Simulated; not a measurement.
Below is a relaxed structure of TmGa3Hg3As2N4. The cell was found from a structure generator's guess, not taken from experiment.

Theory: DFT PBE, scalar-relativistic, plane waves, PAW, and for the lanthanide a 4f-in-core norm-conserving potential. Cutoff 690 eV, Γ-centred mesh, Gaussian smearing, no spin polarisation.

```
CELL_PARAMETERS angstrom
3.21383 0.00000 0.00000
1.46868 8.25211 0.00000
1.50070 0.58456 9.68985
ATOMIC_POSITIONS crystal
Tm 0.75460 0.93886 0.04314
Ga 0.03599 0.31791 0.06165
Ga 0.96329 0.69299 0.85009
Ga 0.63315 0.34470 0.82425
Hg 0.85648 0.30777 0.41398
Hg 0.31311 0.63194 0.23086
Hg 0.05584 0.78793 0.58563
As 0.14090 0.92150 0.30962
As 0.79973 0.15139 0.64133
N 0.05589 0.46127 0.87536
N 0.90475 0.43895 0.22206
N 0.37172 0.80302 0.93568
N 0.61456 0.20177 0.00634
```

Formation energies are uncorrected and refer to the elements' standard structures at the same level (N₂ as a molecule). The references include crystalline Hg.

Q: Find its symmetry and describe it.

A: P1 (No. 1). Conventional cell: a = 3.214 Å, b = 8.382 Å, c = 9.823 Å, α = 85.1°, β = 81.2°, γ = 79.9°. Around Tm lie 3 N at 2.18–2.26 Å, 1 Ga at 2.84 Å, 2 As at 3.04–3.05 Å, 2 Tm at 3.21 Å and 2 Hg at 3.42–3.44 Å; Ga on its first site is surrounded by 3 N at 1.90–1.96 Å and 1 N at 2.10 Å; Hg on its first site is surrounded by 1 N at 2.10 Å and 1 As at 2.49 Å; around As on its first site lie 1 Hg at 2.55 Å, 1 Hg at 2.84 Å and 2 Tm at 3.04–3.05 Å; N on its first site has 3 Ga at 1.91–1.95 Å and 1 Ga at 2.10 Å; 8 more sites not described.

Q: What is its formation energy per atom?

A: −0.10 eV/atom.

Q: Is it a metal?

A: Yes, bands cross the Fermi level on the 10×4×4 mesh.

The last run used a 10×4×4 mesh (in the run's order of axes) for its 13-atom cell and Gaussian smearing of 0.10 eV. These runs have no spin–orbit coupling, which can matter for Hg. The reference form of As is held partly by dispersion forces, which this level lacks. A later test with randomly moved atoms led to a structure 12 meV/atom lower, so this end is a saddle point or a shallow minimum. Another cell of the same search, in P1, lies 46 meV/atom lower, so this cell isn't the stable form at this level.

The lanthanide is trivalent by construction, without f bands, f moments or other valences. The reference runs of the other elements, and any phases without the lanthanide, used 420 eV, which shifts energies against them by under 10 meV/atom. The lanthanide's reference is the lowest of its hcp, dhcp and fcc cells.

Wall time of the runs with 13 atoms in the input, where recorded: PBE single point, 7.2 s; PBE cell relaxation (2 runs), 80 to 83 s each. They ran on 8 threads of Intel Xeon 6975P-C (Granite Rapids). Launch command: `dft run input.yaml --threads 8 --pin off --max-ram 28672MiB --backend cpu --events-out ev --progress --plain --runs-dir out`. The times give a sense of scale, and aren't a controlled comparison. The hosts were shared, so the times are rough. The program was a development build.
